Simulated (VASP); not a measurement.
# MgI2 in VASP: a series of runs

Runs on MgI2. Level: PBE. Tasks: single point.

All numbers are computed with VASP 6.6.1; they aren't measurements. Logs are shortened: lines on timing, memory, paths and dates and some standing lists are left out, and cuts for length are marked.

**1. The structure**

The cell holds a sheet with vacuum, 3 atoms: a = 4.402 Å, b = 4.402 Å, c = 29.935 Å, α = 90.00°, β = 90.00°, γ = 90.00°.

The cell was built by a generator and needn't be a form met in nature.

**2. Single point, PBE (species swapped into a sheet of the MgCl2 type)**

The input, INCAR:

```
SYSTEM = MgI2
  PREC = Accurate
  ENCUT = 520
  EDIFF = 1E-6
  ISMEAR = 0
  SIGMA = 0.02
  LREAL = .FALSE.
  LASPH = .TRUE.
  NELM = 100
  ALGO = Fast
  ISIF = 2
  LWAVE = .FALSE.
  LCHARG = .TRUE.
  LDIPOL = .TRUE.
  IDIPOL = 3
  DIPOL = 0.5 0.5 0.301
  GGA = PE
  LELF = .TRUE.
  LVHAR = .TRUE.
  LVACPOTAV = .TRUE.
  NBANDS = 15
```

The input, KPOINTS:

```
regular mesh
0
G
  6 6 1
  0 0 0
```

The input, POSCAR:

```
MgI2
1.0
    4.4018165379      0.0000000000      0.0000000000
    0.0000000000      4.4018165379      0.0000000000
    0.0000000000      0.0000000000     29.9345180800
Mg I
1 2
Direct
    0.5000000000      0.5000000000      0.3006562516
    0.0000000000      0.5000000000      0.3568091179
    0.5000000000      0.0000000000      0.2445033853
```

Potentials or basis: VASP PAW PBE potentials, release 64 (Mg, I).

On the command line:

```bash
> cat potpaw_PBE.64/Mg/POTCAR potpaw_PBE.64/I/POTCAR > POTCAR
> mpirun -np 1 vasp_std > vasp.out
```

OUTCAR:

```text
SYSTEM = MgI2
   PREC = Accurate
   ENCUT = 520
   EDIFF = 1E-6
   ISMEAR = 0
   LREAL = .FALSE.
   LASPH = .TRUE.
   NELM = 100
   ISIF = 2
   GGA = PE

 ion  position               nearest neighbor table
   1  0.500  0.500  0.301-   2 2.77   2 2.77   3 2.77   3 2.77
   2  0.000  0.500  0.357-   1 2.77   1 2.77
   3  0.500  0.000  0.245-   1 2.77   1 2.77

  LATTYP: Found a simple tetragonal cell.
 ALAT       =     4.4018165379
 C/A-ratio  =     6.8004919838

  Lattice vectors:

 A1 = (   4.4018165379,   0.0000000000,   0.0000000000)
 A2 = (   0.0000000000,   4.4018165379,   0.0000000000)
 A3 = (   0.0000000000,   0.0000000000,  29.9345180800)

Analysis of symmetry for initial positions (statically):
=====================================================================
 Subroutine PRICEL returns:
 Original cell was already a primitive cell.

 Routine SETGRP: Setting up the symmetry group for a
 simple tetragonal supercell.

 Subroutine GETGRP returns: Found  8 space group operations
 (whereof  4 operations were pure point group operations)
 out of a pool of 16 trial point group operations.

The static configuration has the point symmetry C_2v.
 The point group associated with its full space group is D_2d.

Analysis of symmetry for dynamics (positions and initial velocities):
=====================================================================
 Subroutine PRICEL returns:
 Original cell was already a primitive cell.

 Routine SETGRP: Setting up the symmetry group for a
 simple tetragonal supercell.

 Subroutine GETGRP returns: Found  8 space group operations
 (whereof  4 operations were pure point group operations)
 out of a pool of 16 trial point group operations.

The dynamic configuration has the point symmetry C_2v.
 The point group associated with its full space group is D_2d.

 Subroutine INISYM returns: Found  8 space group operations
 (whereof  4 operations are pure point group operations),
 and found     1 'primitive' translations

----------------------------------------------------------------------------------------

                                     Primitive cell

  volume of cell :     580.0109

  direct lattice vectors                    reciprocal lattice vectors
     4.401816538  0.000000000  0.000000000     0.227178937  0.000000000  0.000000000
     0.000000000  4.401816538  0.000000000     0.000000000  0.227178937  0.000000000
     0.000000000  0.000000000 29.934518080     0.000000000  0.000000000  0.033406250

  length of vectors
     4.401816538  4.401816538 29.934518080     0.227178937  0.227178937  0.033406250

  position of ions in fractional coordinates (direct lattice)
     0.500000000  0.500000000  0.300656252
     0.000000000  0.500000000  0.356809118
     0.500000000  0.000000000  0.244503385

  ion indices of the primitive-cell ions
   primitive index   ion index
                 1           1
                 2           2
                 3           3

----------------------------------------------------------------------------------------

 KPOINTS: regular mesh

Automatic generation of k-mesh.
 Grid dimensions read from file:
 generate k-points for:    6    6    1

 Generating k-lattice:

  Cartesian coordinates                     Fractional coordinates (reciprocal lattice)
     0.037863156  0.000000000  0.000000000     0.166666667  0.000000000  0.000000000
     0.000000000  0.037863156  0.000000000     0.000000000  0.166666667  0.000000000
     0.000000000  0.000000000  0.033406250     0.000000000  0.000000000  1.000000000

  Length of vectors
     0.037863156  0.037863156  0.033406250

  Shift w.r.t. Gamma in fractional coordinates (k-lattice)
     0.000000000  0.000000000  0.000000000

 Subroutine IBZKPT returns following result:
 ===========================================

 Found     10 irreducible k-points:

 Following reciprocal coordinates:
            Coordinates               Weight
  0.000000  0.000000  0.000000      1.000000
  0.166667  0.000000  0.000000      4.000000
  0.333333  0.000000  0.000000      4.000000
  0.500000  0.000000  0.000000      2.000000
  0.166667  0.166667  0.000000      4.000000
  0.333333  0.166667  0.000000      8.000000
  0.500000  0.166667  0.000000      4.000000
  0.333333  0.333333  0.000000      4.000000
  0.500000  0.333333  0.000000      4.000000
  0.500000  0.500000  0.000000      1.000000
   k-points           NKPTS =     10   k-points in BZ     NKDIM =     10   number of bands    NBANDS=     15
   number of dos      NEDOS =    301   number of ions     NIONS =      3
   total plane-waves  NPLWV = 290304
   dimension x,y,z NGX =    36 NGY =   36 NGZ =  224
   dimension x,y,z NGXF=    72 NGYF=   72 NGZF=  448
   ions per type =               1   2
   NGX,Y,Z   is equivalent  to a cutoff of  13.60, 13.60, 12.44 a.u.
   NGXF,Y,Z  is equivalent  to a cutoff of  27.19, 27.19, 24.88 a.u.
 SYSTEM =  MgI2
   PREC   = accura    normal or accurate (medium, high low for compatibility)
   ISTART =      0    job   : 0-new  1-cont  2-samecut
   ICHARG =      2    charge: 1-file 2-atom 10-const
   ISPIN  =      1    spin polarized calculation?
   LNONCOLLINEAR =      F non collinear calculations
   LSORBIT =      F    spin-orbit coupling
   LASPH  =      T    aspherical Exc in radial PAW
   ENCUT  =  520.0 eV  38.22 Ry    6.18 a.u.   8.18  8.18 55.66*2*pi/ulx,y,z
   NELM   =    100;   NELMIN=  2; NELMDL= -5     # of ELM steps
   EDIFF  = 0.1E-05   stopping-criterion for ELM
   LREAL  =      F    real-space projection
   EDIFFG = 0.1E-04   stopping-criterion for IOM
   NSW    =      0    number of steps for IOM
   IBRION =     -1    ionic relax: 0-MD 1-quasi-New 2-CG
   NFREE  =      0    steps in history (QN), initial steepest desc. (CG)
   ISIF   =      2    stress and relaxation
   ISYM   =      2    0-nonsym 1-usesym 2-fastsym
   POTIM  = 0.5000    time-step for ionic-motion
   TEBEG  =    0.0;   TEEND  =   0.0 temperature during run
   PSTRESS=    0.0 pullay stress
   NELECT =      16.0000    total number of electrons
   NUPDOWN=      -1.0000    fix difference up-down
   EMIN   =  10.00;   EMAX   =-10.00  energy-range for DOS
   EFERMI =   0.00;   METHOD = LEGACY
   ISMEAR =     0;   SIGMA  =   0.02  broadening in eV -4-tet -1-fermi 0-gaus
   EFERMI_NEDOS =   21; number of points for ismear=-14 and -15
   IALGO  =     68    algorithm
   IMIX   =      4    mixing-type and parameters
     AMIX     =   0.40;   BMIX     =  1.00
     AMIX_MAG =   1.60;   BMIX_MAG =  1.00
  volume/ion in A,a.u.               =     193.34      1304.70
  Fermi-wavevector in a.u.,A,eV,Ry     =   0.494655  0.934763  3.329128  0.244684
  Thomas-Fermi vector in A             =   1.499703
   LORBIT       =      0    0 simple, 1 ext, 2 COOP (PROOUT), +10 PAW based schemes
   GGA     = PE    functional components
   LHFCALC =     F    Hartree Fock is set to
   AEXX    =    0.0000 exact exchange contribution
   IVDW    =     0    specifies the selected vdW correction
   LEPSILON=     F    determine dielectric tensor
   LRPA    =     F    only Hartree local field effects (RPA)
 non-spin polarized calculation
 RMM-DIIS sequential band-by-band and
 Gauss-broadening in eV      SIGMA  =   0.02
  energy-cutoff  :      520.00
  volume of cell :      580.01
 maximum number of plane-waves:     15688
 NGX is ok and might be reduce to    36
   NGX = 17   NGY = 17   NGZ =111

 dipolmoment           0.000000      0.000000     -0.000001 electrons x Angstroem

 number of electron      15.9999999 magnetization

 dipolmoment           0.000000      0.000000      0.000028 electrons x Angstroem

 Free energy of the ion-electron system (eV)
  ---------------------------------------------------
  ext. energy  EPLUGINS =         0.00000000
  ---------------------------------------------------
  free energy    TOTEN  =        -7.61234295 eV

  energy without entropy =       -7.61234295  energy(sigma->0) =       -7.61234295

 E-fermi :  -4.7574     XC(G=0):  -1.9704

 val. band max:       -4.8780134342   @ k =   0.5000   0.0000   0.0000
 cond. band min:      -1.3191284451   @ k =   0.0000   0.0000   0.0000
 fundamental gap:      3.5588849891
 Fermi energy:        -4.7574030921

 k-point     1 :       0.0000    0.0000    0.0000
  band No.  band energies     occupation
      1     -16.2760      2.00000
      2     -15.9931      2.00000
      3      -7.2199      2.00000
      4      -6.0273      2.00000
      5      -6.0273      2.00000
      6      -5.7519      2.00000
      7      -5.0292      2.00000
      8      -5.0292      2.00000
      9      -1.3191      0.00000
     10      -0.5656      0.00000
     11       0.8778      0.00000
     12       1.0101      0.00000
     13       1.4319      0.00000
     14       1.7816      0.00000
     15       1.8051      0.00000

 k-point     2 :       0.1667    0.0000    0.0000
  band No.  band energies     occupation
      1     -16.2241      2.00000
      2     -15.9748      2.00000
      3      -7.2542      2.00000
      4      -6.4695      2.00000
      5      -5.9820      2.00000
      6      -5.7637      2.00000
      7      -5.3197      2.00000
      8      -4.9924      2.00000
      9      -0.9467      0.00000
     10       0.0104      0.00000
     11       0.9485      0.00000
     12       1.2406      0.00000
     13       1.6700      0.00000
     14       1.8845      0.00000
     15       2.0235      0.00000
[... 113 lines left out ...]
      3      -7.9118      2.00000
      4      -6.8360      2.00000
      5      -6.4454      2.00000
      6      -6.0384      2.00000
      7      -5.9531      2.00000
      8      -5.5690      2.00000
      9      -0.0212      0.00000
     10       0.1828      0.00000
     11       0.2154      0.00000
     12       1.7979      0.00000
     13       2.7863      0.00000
     14       3.1730      0.00000
     15       3.4601      0.00000

 k-point    10 :       0.5000    0.5000    0.0000
  band No.  band energies     occupation
      1     -15.8476      2.00000
      2     -15.8476      2.00000
      3      -8.0078      2.00000
      4      -6.9373      2.00000
      5      -6.3333      2.00000
      6      -6.0646      2.00000
      7      -6.0646      2.00000
      8      -5.7076      2.00000
      9      -0.1305      0.00000
     10      -0.1305      0.00000
     11      -0.1091      0.00000
     12       1.7593      0.00000
     13       3.2772      0.00000
     14       3.6700      0.00000
     15       3.6711      0.00000

------------------------ aborting loop because EDIFF is reached ----------------------------------------

  FORCE on cell =-STRESS in cart. coord.  units (eV):
  Direction    XX          YY          ZZ          XY          YZ          ZX
  --------------------------------------------------------------------------------------
  -------------------------------------------------------------------------------------
  Total       -0.1639917     -0.1639917     -0.1245286      0.0000000      0.0000000      0.0000000
  in kB       -0.4529981     -0.4529981     -0.3439882      0.0000000      0.0000000      0.0000000
  external PRESSURE =      -0.4166615 kB  Pullay stress =       0.0000000 kB

 VOLUME and BASIS-vectors are now :
 -----------------------------------------------------------------------------
  energy-cutoff  :      520.00
  volume of cell :      580.01
      direct lattice vectors                 reciprocal lattice vectors
     4.401816538  0.000000000  0.000000000     0.227178937  0.000000000  0.000000000
     0.000000000  4.401816538  0.000000000     0.000000000  0.227178937  0.000000000
     0.000000000  0.000000000 29.934518080     0.000000000  0.000000000  0.033406250

 POSITION                                       TOTAL-FORCE (eV/Angst)
 -----------------------------------------------------------------------------------
      2.20091      2.20091      9.00000         0.000000      0.000000      0.000000
      0.00000      2.20091     10.68091         0.000000      0.000000     -0.003740
      2.20091      0.00000      7.31909         0.000000      0.000000      0.003740
 -----------------------------------------------------------------------------------
    total drift:                               -0.000000      0.000000      0.000140

  FREE ENERGIE OF THE ION-ELECTRON SYSTEM (eV)
  ---------------------------------------------------
  free  energy   TOTEN  =        -7.6123429465 eV

  energy  without entropy=       -7.6123429465  energy(sigma->0) =       -7.61234295

 vacuum level on the upper side and lower side of the slab         1.530         1.530
```

Wall time 2.7 min (1 thread of Intel Xeon Platinum 8259CL at 2.50GHz (Skylake/Cascade Lake), shared host); peak memory 0.65 GiB.

What came out:

```yaml
Free_energy: -7.6123 eV
Largest_force: 0.004 eV/Å
Band_gap_on_the_k_mesh: 3.56 eV, indirect (least direct gap 3.71 eV)
Ionisation_potential_of_the_upper_face: 6.41 eV
```

Forces on the atoms (eV/Å):
```
Mg   0.000  0.000  0.000
I    0.000  0.000 -0.004
I    0.000  0.000  0.004
```

Caveat: spin-orbit coupling is left out, which moves the levels of the heavy elements.

(Continued in part 2 of 2.)
